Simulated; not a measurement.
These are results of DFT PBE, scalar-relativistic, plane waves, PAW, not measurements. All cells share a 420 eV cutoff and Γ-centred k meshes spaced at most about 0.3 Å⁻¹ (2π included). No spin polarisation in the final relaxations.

Temperature and zero-point effects are left out. All come from trial cells, and lower structures may exist.

**Question.** Which of these relaxed structures of Si2GeC3 is the lowest in energy?
1.

```cif
data_structure
_symmetry_space_group_name_H-M 'Cmc2_1'
_symmetry_Int_Tables_number 36
_cell_length_a 9.4302
_cell_length_b 5.4421
_cell_length_c 5.1649
_cell_angle_alpha 90.000
_cell_angle_beta 90.000
_cell_angle_gamma 90.000
_cell_volume 265.06
loop_
_atom_site_label
_atom_site_type_symbol
_atom_site_symmetry_multiplicity
_atom_site_Wyckoff_symbol
_atom_site_fract_x
_atom_site_fract_y
_atom_site_fract_z
_atom_site_occupancy
Si1 Si 8 b 0.83163 0.66510 0.00415 1
Ge1 Ge 4 a 0.00000 0.17000 0.00620 1
C1 C 8 b 0.82685 0.66025 0.37394 1
C2 C 4 a 0.00000 0.17948 0.39262 1
```

2.

```cif
data_structure
_symmetry_space_group_name_H-M 'P6_3mc'
_symmetry_Int_Tables_number 186
_cell_length_a 3.1483
_cell_length_b 3.1483
_cell_length_c 15.4589
_cell_angle_alpha 90.000
_cell_angle_beta 90.000
_cell_angle_gamma 120.000
_cell_volume 132.70
loop_
_atom_site_label
_atom_site_type_symbol
_atom_site_symmetry_multiplicity
_atom_site_Wyckoff_symbol
_atom_site_fract_x
_atom_site_fract_y
_atom_site_fract_z
_atom_site_occupancy
Si1 Si 2 a 0.00000 0.00000 0.12293 1
Si2 Si 2 b 0.33333 0.66667 0.95980 1
Ge1 Ge 2 b 0.33333 0.66667 0.29234 1
C1 C 2 a 0.00000 0.00000 0.99949 1
C2 C 2 b 0.33333 0.66667 0.16256 1
C3 C 2 b 0.33333 0.66667 0.83787 1
```

**Answer.** 1. It has Si and Ge ordered on wurtzite sites, space group Cmc2_1 (No. 36); the next, 2, with space group P6_3mc (No. 186), lies 14 meV/atom higher. Counting C atoms around Ge and Si (those within 1.25 times the shortest such distance or 1.15 times the sum of covalent radii), the lowest and the next both have Si 4, Ge 4.

Cells relaxed within their symmetry can be saddle points. Some types were kept out of the candidates beforehand, so the set may lack a known form.

Of two of the runs behind this (PBE cell relaxation; inputs of 12 atoms), the shorter needed 2.2 min of wall time and the longer 2.3 min, on one thread of Arm Neoverse V1. Launch command: `dft run input.yaml --threads 1 --pin off --max-ram 2560MiB --backend cpu --events-out ev --progress --plain --runs-dir out`. The hosts were shared, so the times are rough. The program was a development build.
